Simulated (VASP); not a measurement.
# Cr, optical spectrum of independent particles: which settings are enough?

Cr, Cmcm (no. 63), 2 atoms in the cell. PBE, spin-orbit coupling, independent-particle dielectric function; PAW potentials Cr_pv (PBE set). VASP 6.6.1.

Wanted: intraband plasma frequency within 5 %; spectrum broadened by 0.3 eV (imaginary part of ε) within 12 %.

POSCAR:
```
Cr
1.0
    1.1470505050     -2.4670251200      0.0000000000
    1.1470505050      2.4670251200      0.0000000000
    0.0000000000      0.0000000000      4.0643107400
Cr
2
Direct
    0.8705325800      0.1294674200      0.7500000000
    0.1294674200      0.8705325800      0.2500000000
```

## k mesh

| k mesh | Intraband plasma frequency (eV) | Spectrum broadened by 0.3 eV (imaginary part of ε), largest deviation against the largest value | Time (s) |
|---|---|---|---|
| 11 × 11 × 6 | 5.804 | 4.5 % | 53 |
| 14 × 14 × 8 | 5.748 | 8.1 % | 72 |
| 19 × 19 × 10 | 5.831 | 2.1 % | 118 |
| 26 × 26 × 13 (reference) | 6.094 | 0 % | 258 |

Chosen: 26 × 26 × 13; the next looser run is off by more than half of the tolerance, so convergence isn't shown beyond this value.

The chosen settings are those of the reference run.

## The input

INCAR.step1:
```
AMIX = 0.2
AMIX_MAG = 0.8
BMIX = 1E-4
BMIX_MAG = 1E-4
EDIFF = 1E-7
ENCUT = 310
GGA_COMPAT = False
ISMEAR = 0
KPAR = 4
LASPH = True
LCHARG = True
LMAXMIX = 4
LSORBIT = True
LWAVE = False
MAGMOM = 0 0 3 0 0 3
NELM = 150
PREC = Accurate
SIGMA = 0.1
```

INCAR.step2, as INCAR.step1 but for:
```
- EDIFF = 1E-7
- LCHARG = True
- SIGMA = 0.1
+ CSHIFT = 0.2
+ EDIFF = 1E-6
+ ICHARG = 11
+ LCHARG = False
+ LOPTICS = True
+ NBANDS = 48
+ NEDOS = 3000
+ OMEGAMAX = 30
+ SIGMA = 0.3
```

KPOINTS.step1:
```
k-points
0
Gamma
  13 13 7
```

KPOINTS.step2:
```
Automatic mesh
0
Gamma
  26 26 13
  0 0 0
```

Commands (each step's output is kept before the next begins):
```
cat potpaw_PBE.64/Cr_pv/POTCAR > POTCAR
cp INCAR.step1 INCAR
cp KPOINTS.step1 KPOINTS
mpirun -np 4 vasp_ncl > vasp.out
cp INCAR.step2 INCAR
cp KPOINTS.step2 KPOINTS
mpirun -np 4 vasp_ncl > vasp.out
```

Limits: Spectra are compared up to 10 eV; the smearing width was kept fixed.

The chosen input took VASP 6.6.1 258 s on 4 cores (Intel Xeon 6975P-C (Granite Rapids)), a shared host.
